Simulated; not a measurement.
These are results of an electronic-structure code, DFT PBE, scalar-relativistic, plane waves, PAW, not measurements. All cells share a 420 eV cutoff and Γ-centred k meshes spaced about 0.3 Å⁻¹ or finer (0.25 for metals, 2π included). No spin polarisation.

These are static total energies at zero pressure.

Compare these two cells of Si3IrRu, each relaxed at this level.

A.

```
Si Ru Ir
1.0
     3.97253    0.00000    0.00000
    -1.98627    3.44031    0.00000
     0.00000    0.00000    5.67937
Si Ru Ir
3 1 1
Direct
  0.00000 0.00000 0.86151
  0.66667 0.33333 0.06329
  0.00000 0.00000 0.41781
  0.33333 0.66667 0.80924
  0.66667 0.33333 0.47824
```

B.

```
Si Ru Ir
1.0
     3.23182    0.00000    0.00000
     0.00000    3.23182    0.00000
     0.00000    0.00000    7.61484
Si Ru Ir
3 1 1
Direct
  0.50000 0.50000 0.32266
  0.50000 0.50000 0.67734
  0.00000 0.00000 0.00000
  0.00000 0.00000 0.50000
  0.50000 0.50000 0.00000
```

Task: Which would you expect to be lower, and how large is the difference?

Result: A is lower, by 148 meV/atom. A has space group P3m1 (No. 156), 15.5 Å³/atom and no gap on its mesh; B has space group P4/mmm (No. 123), 15.9 Å³/atom and no gap. Counting Si atoms around Ir and Ru (those within 1.25 times the shortest such distance or 1.15 times the sum of covalent radii, 1.27 where that leaves under three; a plus sign parts nearer from farther groups), A has Ru 3+3, Ir 4 and B has Ru 8, Ir 6. A holds Si–Si nets (shortest 2.52 Å); in B the shortest Si–Si distance is 2.70 Å, near bonding range too. In A, Si on its first site is surrounded by 3 Ru at 2.31 Å and 4 Si at 2.52–2.56 Å; Ru is surrounded by 3 Si at 2.31 Å, 3 Si at 2.71 Å and 3 Ir at 2.97 Å; Ir is surrounded by 4 Si at 2.32–2.36 Å and 3 Ru at 2.97 Å; 2 more sites not described. In B, Si on a site of symmetry 4mm is surrounded by 1 Ir at 2.46 Å, 4 Ru at 2.65 Å and 1 Si at 2.70 Å; Ru is surrounded by 8 Si at 2.65 Å; Ir is surrounded by 4 Si at 2.29 Å and 2 Si at 2.46 Å; 1 more site not described. Both come from trial cells of a structure search, whose lowest cell (P1, 15.3 Å³/atom) lies 76 meV/atom below the lower of the two.

These runs have no spin–orbit coupling, which can matter for Ir. Trial moments fell under 0.15 μB along the way in P3m1 and P4/mmm; another start might hold them. With atoms moved at random, A (by 76 meV/atom) fell into a lower structure. B had no clear such test and can be a saddle point. Some types were kept out of the candidates beforehand, so the set may lack a known form.

Wall time of the runs, where recorded: PBE single point (2 runs, 5 atoms), 5.9 to 9.9 s each on one thread; PBE cell relaxation (3 runs, 5 to 10 atoms), 18 s to 4.2 min each on one thread; PBE phonon run, 4.3 min on 3 threads. They ran on Intel Xeon 6975P-C (Granite Rapids). Launch command of the longest: `dft run input.yaml --threads 3 --pin off --max-ram 7680MiB --backend cpu --events-out ev --progress --plain --runs-dir out`. Each time covers all that its run computed. The hosts were shared, and the program was a development build.
